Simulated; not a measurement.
KCl built on the CsCl prototype, relaxed with r2SCAN, was run in a plane-wave code under altered settings. All numbers are computed, without spin polarisation but where a row says otherwise.

```
CELL_PARAMETERS angstrom
3.77117 0.00000 0.00000
0.00000 3.77117 0.00000
0.00000 0.00000 3.77117
ATOMIC_POSITIONS crystal
K 0.00000 0.00000 0.00000
Cl 0.50000 0.50000 0.50000
```

The base run's other keys:
```yaml
kpoints:
  mp_grid: { grid: [6, 6, 6] }
hamiltonian:
  xc: pbesol
scf:
  occupations: { method: fixed }
  n_extra_bands: 4
```

It takes 6 iterations with 1021 plane waves at 420 eV and 20 k points, and leaves a mean stress of -0.54 GPa. The gap over this mesh is 4.842 eV.

Outcomes, with energy and stress as changes against the base:
```
                                 setting            outcome  ΔF (meV/atom)  Δ mean stress (GPa)  gap on the mesh (eV)  iterations
         kpoints.mp_grid.grid: [8, 8, 1]  converged, warned           +549                +6.14                 4.685           7
         scf.mixing.preconditioner: none          converged            0.0                 0.00                 4.842           6
      kpoints.mp_grid.shift: [0, 0, 0.5]  converged, warned            0.0                 0.00                 5.039           6
                      basis.ecutwfc: 160  converged, warned          +2494                +0.01                 4.664           7
magnetization.initial_magnetization: 2.0            refused              –                    –                     –           –
                      basis.ecutwfc: 600          converged           -0.1                 0.00                 4.842           6
                      scf.mixing.ndim: 1          converged            0.0                 0.00                 4.842          15
                           accuracy: low          converged            0.0                 0.00                 4.842           6
                      basis.ecutwfc: 750          converged           -0.1                 0.00                 4.842           6
         kpoints.mp_grid.grid: [2, 4, 6]  converged, warned            +38                +0.47                 4.810           6
                      basis.ecutwfc: 120  converged, warned          +8861                +0.04                 4.140           7
  scf.occupations: methfessel_paxton 1.5  converged, warned           +2.3                -0.07                 4.835           5
                    hamiltonian.xc: pw91            refused              –                    –                     –           –
                    hamiltonian.xc: b3pw            refused              –                    –                     –           –
```
A dash marks a value that wasn't obtained or can't be compared. Stress is positive in compression. Its mean hides that meshes of lower symmetry stress the axes unequally.

- kpoints.mp_grid.grid: [8, 8, 1]. The free energy moves by +549 meV an atom, the mean stress by +6.14 GPa (single components by up to 16.4) and the gap on the mesh by -0.157 eV (to 4.685). The mesh breaks the crystal's symmetry, so the stress, and any force that symmetry no longer fixes, lose it too. The mesh is too coarse. Warned: symmetry narrowed by mesh.
- kpoints.mp_grid.shift: [0, 0, 0.5]. The free energy moves by 0.0 meV an atom, the mean stress by 0.00 GPa and the gap on the mesh by +0.198 eV (to 5.039). The mesh breaks the crystal's symmetry, so the stress, and any force that symmetry no longer fixes, lose it too. The gap changes mostly because other points are sampled; a mesh that misses a band edge overestimates it. Warned: symmetry narrowed by mesh.
- basis.ecutwfc: 160. 251 plane waves in place of 1021. The free energy moves by +2494 meV an atom, the mean stress by +0.01 GPa and the gap on the mesh by -0.178 eV (to 4.664). The basis is too small: these are errors of the cutoff. Warned: cutoff below recommended.
- magnetization.initial_magnetization: 2.0. The program doesn't start. Error: inconsistent input (scf.occupations.method, magnetization): a σ = 0 step fill (method: fixed, or a smearing width below the step floor) with no hard lock on the total moment puts the same N_el/2 bands in each spin channel, which gives a total moment of zero, but the starting moments sum to +2.0000 μB […]
- kpoints.mp_grid.grid: [2, 4, 6]. The free energy moves by +38 meV an atom, the mean stress by +0.47 GPa (single components by up to 1.7) and the gap on the mesh by -0.032 eV (to 4.810). The mesh breaks the crystal's symmetry, so the stress, and any force that symmetry no longer fixes, lose it too. The mesh is too coarse. Warned: symmetry narrowed by mesh.
- basis.ecutwfc: 120. 171 plane waves in place of 1021. The free energy moves by +8861 meV an atom, the mean stress by +0.04 GPa and the gap on the mesh by -0.702 eV (to 4.140). The basis is too small: these are errors of the cutoff. Warned: cutoff below recommended.
- scf.occupations: methfessel_paxton 1.5. The free energy moves by +2.3 meV an atom, the mean stress by -0.07 GPa and the gap on the mesh by -0.006 eV (to 4.835). The term −TS is +22 meV an atom, of a sign that arises since this scheme's broadening is partly negative. The width begins to be felt. Warned: smearing energy in gap.
- hamiltonian.xc: pw91. The input is refused before any iteration. Error: YAML parse error: line 12 column 7: hamiltonian.xc: unknown variant `pw91`, expected one of […]
- hamiltonian.xc: b3pw. It is rejected at once. Error: YAML parse error: line 12 column 7: hamiltonian.xc: unknown variant `b3pw`, expected one of […]

Within 1 meV an atom, 0.1 GPa and 0.005 eV of the base stay: scf.mixing.preconditioner: none; basis.ecutwfc: 600; scf.mixing.ndim: 1; accuracy: low; basis.ecutwfc: 750.

Cost: 12 of the runs behind this (inputs of 2 atoms) needed 0.17 to 0.46 s of wall time each (median 0.3 s), on 4 threads (processor not recorded). For example: PBEsol single point, 0.28 s. Launch command: `dft run input.yaml --threads 4 --pin off --max-ram 3686MiB --backend cpu --events-out ev --progress --plain --runs-dir out`. The program was a development build.
